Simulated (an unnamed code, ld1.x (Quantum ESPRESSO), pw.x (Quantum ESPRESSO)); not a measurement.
vanadium: does the PAW potential hold in the solid?

* Element: vanadium
* Generator: ld1.x (Quantum ESPRESSO) 7.5
* Type: PAW
* Functional: LDA (PW92)
* Relativity: scalar-relativistic
* Frozen core: [Ne] 3s2
* Valence charge: 11
* Reference configuration: 3p6 3d2 4s0 4p0 (charge +3)
* Partial waves: 4s (bound, empty): rcut 1.80, rcutus 2.25 bohr; 4s channel at -1.35 Ry: rcut 1.80, rcutus 2.25 bohr; 3p (bound): rcut 1.45, rcutus 2.00 bohr; 4p (bound, empty): rcut 1.45, rcutus 2.00 bohr; 3d (bound): rcut 0.95, rcutus 1.15 bohr; 3d channel at -2.1 Ry: rcut 0.95, rcutus 1.15 bohr; 4f channel at 0.05 Ry: rcut 1.40, rcutus 1.95 bohr; 4f channel at 2.25 Ry: rcut 1.40, rcutus 1.95 bohr
* Local potential: all-electron potential smoothed inside 2.25 bohr (lloc = -1)
* Core correction: none
* Augmentation charge: BESSEL, radius 0.70 bohr

Atomic tests: cutoffs needed: 70 Ry and 120 Ry (the cutoffs (Ry, on a coarse ladder) from which the occupation-weighted sum of valence levels, in a spherical-Bessel basis at the reference potential, stays within 10 and 1 mRy of its value at 400 Ry); ghost test: no extra level below or beside the all-electron valence levels (s, p, d, f tested) (spherical-Bessel basis up to 400 Ry, 20 bohr box); configuration tests: test run stopped at test 4 of 9 (negative rho).

Crystal test: diamond V in pw.x 7.5, no spin, 9³ k-points, Fermi–Dirac smearing 0.01 Ry, cutoffs 145/900 Ry. The reference is all-electron LAPW (unnamed code) with the same functional, mesh and smearing; V0 and B0 come from Birch–Murnaghan fits to the pressures at five volumes. Errors are pseudo minus all-electron; Δ is the rms difference of the E(V) curves that follow from these fits, minima aligned, over ±6 % about the mean V0. Mesh and smearing are coarse, so the numbers serve the comparison and aren't converged zero-temperature values; the lattice is a test structure that the element need not adopt.

```json
{"V (Å³/atom)": "15.840", "P all-electron (GPa)": "4.35", "P pseudo (GPa)": "1.20"}
{"V (Å³/atom)": "16.257", "P all-electron (GPa)": "2.01", "P pseudo (GPa)": "-1.39"}
{"V (Å³/atom)": "16.674", "P all-electron (GPa)": "-0.05", "P pseudo (GPa)": "-3.53"}
{"V (Å³/atom)": "17.091", "P all-electron (GPa)": "-1.88", "P pseudo (GPa)": "-5.38"}
{"V (Å³/atom)": "17.508", "P all-electron (GPa)": "-3.51", "P pseudo (GPa)": "-6.90"}
```

All-electron: a0 = 5.108 Å (V0 = 16.66 Å³/atom), B0 = 78.0 GPa.

Pseudopotential: mean pressure error (GPa): -3.39; a0 (Å): 5.042; a0 error (%): -1.29; B0 error (%): +28.0; Δ (meV/atom): 11.9. The largest radius (2.25 bohr) exceeds half the bond length (2.09 bohr), so the spheres overlap, which is one possible source of error among others. This is a poor potential for the solid. Atomic configuration tests: test run stopped at test 4 of 9 (negative rho). The logarithmic derivative shows an extra or strongly shifted pseudo pole above the reference energy (s near -0.46 Ry).

At the middle volume, how do free energy and pressure move when the wave cutoff is lowered (ecutrho held at 900 Ry)?

```tsv
cutoff (Ry)	shift of F (meV/atom)	shift of P (GPa)
65	+200.2	-10.07
87	+23.5	-0.67
116	+5.5	-0.21
```

The run at the middle volume (35 k-points, 18 iterations) took about 3.3 min on one core of a shared host (Neoverse-V2, 192 threads, 742 GiB, load 35).
